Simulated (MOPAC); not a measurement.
Settings test, MOPAC on NaCl

Simulated with MOPAC 23.2.5. This is a test of settings. The cell was built from a prototype and was relaxed with r2SCAN in plane waves (unnamed code). Not every such cell is a known phase. All runs are without spin polarisation.

The symmetry is F-43m (No. 216, cubic); a = 6.175 Å in the conventional setting, 29.43 Å³ an atom. Na has 4 Cl at 2.67 Å; Cl has 4 Na at 2.67 Å.

The base run uses PM7 on a cluster of 64 atoms.

```
PM7 1SCF GRADIENTS AUX(PRECISION=6) THREADS=1
crystal as a cluster of 2x2x2 conventional cells

Na 9.261818 1 0.000000 1 -9.261818 1
Cl 10.805455 1 1.543636 1 -7.718182 1
Na 3.087273 1 0.000000 1 -9.261818 1
Cl 4.630909 1 1.543636 1 -7.718182 1
Na 6.174546 1 3.087273 1 -9.261818 1
Cl 7.718182 1 4.630909 1 -7.718182 1
Na 9.261818 1 6.174546 1 -9.261818 1
Cl 10.805455 1 7.718182 1 -7.718182 1
Na 6.174546 1 0.000000 1 -6.174546 1
Cl 7.718182 1 1.543636 1 -4.630909 1
Na 9.261818 1 3.087273 1 -6.174546 1
Cl 10.805455 1 4.630909 1 -4.630909 1
Na 9.261818 1 0.000000 1 -3.087273 1
Cl 10.805455 1 1.543636 1 -1.543636 1
Na 0.000000 1 3.087273 1 -9.261818 1
Cl 1.543636 1 4.630909 1 -7.718182 1
Na 3.087273 1 6.174546 1 -9.261818 1
Cl 4.630909 1 7.718182 1 -7.718182 1
Na 6.174546 1 9.261818 1 -9.261818 1
Cl 7.718182 1 10.805455 1 -7.718182 1
Na 0.000000 1 0.000000 1 -6.174546 1
Cl 1.543636 1 1.543636 1 -4.630909 1
[... 28 lines left out ...]
Na 0.000000 1 0.000000 1 0.000000 1
Cl 1.543636 1 1.543636 1 -10.805455 1
Na 3.087273 1 3.087273 1 0.000000 1
Cl 4.630909 1 4.630909 1 -10.805455 1
Na 6.174546 1 6.174546 1 0.000000 1
Cl 7.718182 1 7.718182 1 -10.805455 1
Na 9.261818 1 9.261818 1 0.000000 1
Cl 10.805455 1 10.805455 1 -10.805455 1
Na 0.000000 1 9.261818 1 -3.087273 1
Cl 1.543636 1 10.805455 1 -1.543636 1
Na 0.000000 1 6.174546 1 0.000000 1
Cl 1.543636 1 7.718182 1 -10.805455 1
Na 3.087273 1 9.261818 1 0.000000 1
Cl 4.630909 1 10.805455 1 -10.805455 1
Tv 12.349091 1 0.000000 1 0.000000 1
Tv 0.000000 1 0.000000 1 -12.349091 1
Tv 0.000000 1 12.349091 1 0.000000 1
```

Command: `mopac run.mop`. It took 4 s on 1 thread of Arm Neoverse V1, on a shared host, peak memory 0.047 GiB.

It converged with a gap of 15.25 eV. MOPAC's gap is a Hartree-Fock orbital gap, usually far wider than a measured one, and its energy is the heat of formation.

Each further run moved one setting: method (Hamiltonian); cluster (size of the cluster in conventional cells). Changes are from the base run, which isn't itself converged in every setting; energies of another Hamiltonian, functional, basis or charge aren't compared.

| setting | how it ended | gap change (eV) | energy change (meV/atom) | time (s) |
| --- | --- | --- | --- | --- |
| method = PM6-D3H4 | converged | -4.17 | – | 5 |
| method = PM6-ORG | converged | -8.66 | – | 4.8 |
| method = MNDOD | converged | -6.44 | – | 7.4 |
| method = PM3 | converged | -6.42 | – | 2.1 |
| method = PM8 (poor on purpose) | refused | – | – | 0.05 |
| cluster = 1x1x1 (poor on purpose) | refused | – | – | 0.05 |

With method = PM8 nothing was computed: the Hamiltonian has no parameters for an element here. With cluster = 1x1x1 nothing was computed: the program refuses so small a cluster.

The end of the log, shortened, for method = PM8:

```
    NO.       ATOM           X           Y           Z
 DATA ARE NOT AVAILABLE FOR ELEMENT NO. 11
 DATA ARE NOT AVAILABLE FOR ELEMENT NO. 17
          SOME ELEMENTS HAVE BEEN SPECIFIED FOR WHICH
          NO PARAMETERS ARE AVAILABLE.  CALCULATION STOPPED.
          Parameters for some elements are missing
           Empirical Formula: Na32 Cl32  =    64 atoms
 *     Error and normal termination messages reported in this calculation     *
 * Parameters for some elements are missing                                   *
 * JOB ENDED NORMALLY                                                         *
 TOTAL JOB TIME:             0.01 SECONDS
 == MOPAC DONE ==
```
